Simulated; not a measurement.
Al2InSb3 as one 6-atom ordering (P3m1) on the zincblende lattice at its r2SCAN geometry, run in a plane-wave code at 2 levels of theory. Values at 0 K without nuclear motion; no magnetic order is allowed, and the phase may be a hypothetical one.

The PBE+SOC input:
```yaml
crystal:
  lattice:
    - [4.4563782007, 0.0, 0.0]
    - [-2.2281891004, 3.8593367307, 0.0]
    - [0.0, 0.0, 10.9121706838]
  atoms:
    - { symbol: Al, position: [0.0, 0.0, -0.0054227728] }
    - { symbol: Al, position: [0.6666666667, 0.3333333333, 0.6711904493] }
    - { symbol: In, position: [0.3333333333, 0.6666666667, 0.3348984167] }
    - { symbol: Sb, position: [0.6666666667, 0.3333333333, 0.9167945578] }
    - { symbol: Sb, position: [0.3333333333, 0.6666666667, 0.5941497403] }
    - { symbol: Sb, position: [0.0, 0.0, 0.2383896085] }
kpoints:
  mp_grid: { grid: [6, 6, 2] }
  band_path:
    path:
      - [0.0, 0.0, 0.0]
      - [0.5, 0.0, 0.0]
      - [0.3333333333, 0.3333333333, 0.0]
      - [0.0, 0.0, 0.5]
      - [0.5, 0.0, 0.5]
      - [0.3333333333, 0.3333333333, 0.5]
    npoints: 1
hamiltonian:
  xc: pbe
scf:
  occupations: { method: fermi_dirac, width: 0.02 }
  n_extra_bands: 10
magnetization:
  noncollinear: true
  spin_orbit: true
output:
  forces: true
  stress: true
  eigenvalues: true
  write_density: true
  write_potential: true
  elf: true
  volumetric_format: npy
```

Main results, then, where recorded, the levels near the gap in eV from the Fermi energy (columns number the bands from 0), one row a point of the path (Γ, M, K, A, L, H):
```
Crystal: 6 atoms, lattice volume = 187.675 Å³
Symmetry: 6 space group operations + 6 with time reversal
Magnetic group: BNS 156.50 (UNI 1280)
```
```
Basis set: ecut = 420 eV, 3715 PW (Γ)
k-points: 14 of 72 (time reversal used)
SCF 1 converged in 9 iterations: F = -26136.278822 eV  dr2 = 2.21e-8
Free energy (F): -26136.278822 eV
Fermi energy:    6.994238 eV
--- Forces (eV/Å), atoms counted from 1 ---
  atom   1  Al      0.00000      0.00000    -0.02386
  atom   2  Al      0.00000      0.00000    -0.00630
  atom   3  In      0.00000      0.00000      0.02653
  atom   4  Sb      0.00000      0.00000      0.01364
  atom   5  Sb      0.00000      0.00000      0.04425
  atom   6  Sb      0.00000      0.00000    -0.05425
--- Stress (GPa, compression-positive) ---
        1.274848       0.000000       0.000000
        0.000000       1.274848       0.000000
        0.000000       0.000000       1.282141
  P = ⅓ Tr σ = 1.2773 GPa (12.773 kbar)
```
```tsv
band_58	band_59	band_60	band_61	band_62	band_63	band_64	band_65	band_66	band_67	band_68	band_69
-0.965	-0.965	-0.361	-0.361	-0.204	-0.204	0.204	0.204	0.432	0.432	0.811	0.811
-2.614	-2.614	-2.019	-2.019	-1.702	-1.702	0.652	0.652	0.799	0.799	1.340	1.340
-2.271	-2.233	-2.147	-2.123	-2.087	-2.068	1.067	1.096	1.406	1.435	1.436	1.464
-0.916	-0.916	-0.821	-0.821	-0.350	-0.350	0.365	0.365	0.855	0.855	1.203	1.203
-2.386	-2.386	-1.693	-1.693	-1.279	-1.279	0.395	0.395	0.771	0.771	1.237	1.237
-2.627	-2.619	-2.598	-2.515	-2.509	-2.482	2.145	2.209	2.485	2.499	2.717	2.739
```

The PBE+SOC gap is direct at Γ: 0.41 eV.

PBE0. Against the first input these blocks differ (the band path and keys that only write files left aside):
```yaml
hamiltonian:
  xc: pbe0
scf:
  occupations: { method: fixed }
  n_extra_bands: 5
```
(magnetization left out)

```
Basis set: ecut = 420 eV, 3715 PW (Γ)
k-points: 14 of 72 (time reversal used)
SCF 1 stopped early in 6 iterations: F = -26127.115886 eV  dr2 = 6.60e-6
SCF 2 stopped early in 7 iterations: F = -26142.310482 eV  dr2 = 1.03e-5
hybrid outer 1: dexx = +2.994e-2 eV, tail = 1.02e-4 eV
SCF 3 converged in 6 iterations: F = -26142.310309 eV  dr2 = 3.71e-9
hybrid outer 2: dexx = +5.343e-6 eV, tail = 4.60e-8 eV, Δε = 2.47e-3 eV, ΔF = 7.19e-3 eV/Å
Free energy (F): -26142.310309 eV
Fermi energy:    5.907913 eV
--- Forces (eV/Å), atoms counted from 1 ---
  atom   1  Al      0.00000      0.00000    -0.01131
  atom   2  Al      0.00000      0.00000      0.01535
  atom   3  In      0.00000      0.00000    -0.01493
  atom   4  Sb      0.00000      0.00000    -0.00288
  atom   5  Sb      0.00000      0.00000    -0.02072
  atom   6  Sb      0.00000      0.00000      0.03433
--- Stress (GPa, compression-positive) ---
       -0.346719       0.000000       0.000000
        0.000000      -0.346719       0.000000
        0.000000       0.000000      -0.318268
  P = ⅓ Tr σ = -0.3372 GPa (-3.372 kbar)
```
```tsv
band_29	band_30	band_31	band_32	band_33	band_34
-0.202	0.000	0.000	1.938	2.071	2.473
-2.431	-1.778	-1.424	2.219	2.378	3.011
-2.026	-1.882	-1.828	2.722	3.055	3.075
-0.737	-0.151	-0.151	1.999	2.550	2.920
-2.186	-1.191	-1.114	2.027	2.363	2.842
-2.406	-2.369	-2.305	3.993	4.238	4.497
```

The PBE0 gap is direct at Γ: 1.94 eV. The mean stress, -0.3 GPa, is small, and the program warns that its thresholds are loose for a hybrid's stress.

Totals of different functionals, or with and without spin-orbit coupling, can't be compared.

Only the levels marked +SOC include spin-orbit coupling.

The meshes of the hybrids are coarse, so their gaps aren't converged to the digits shown.

Time and hardware: 5 timed runs behind this (inputs of 6 atoms) needed 5.2 s to 1.7 min of wall time each (median 15 s), on 4 threads of Intel Xeon Platinum 8488C (Sapphire Rapids). Among them: PBE band structure, 5.2 s; PBE relaxation, 8 s; r2SCAN relaxation, 17 s; PBE0 single point, 1.7 min. Launch command: `dft run input.yaml --threads 4 --pin off --max-ram 6451MiB --backend cpu --events-out ev --progress --plain --runs-dir out`. Each time covers all that its run computed. The hosts were shared, and the program was a development build.
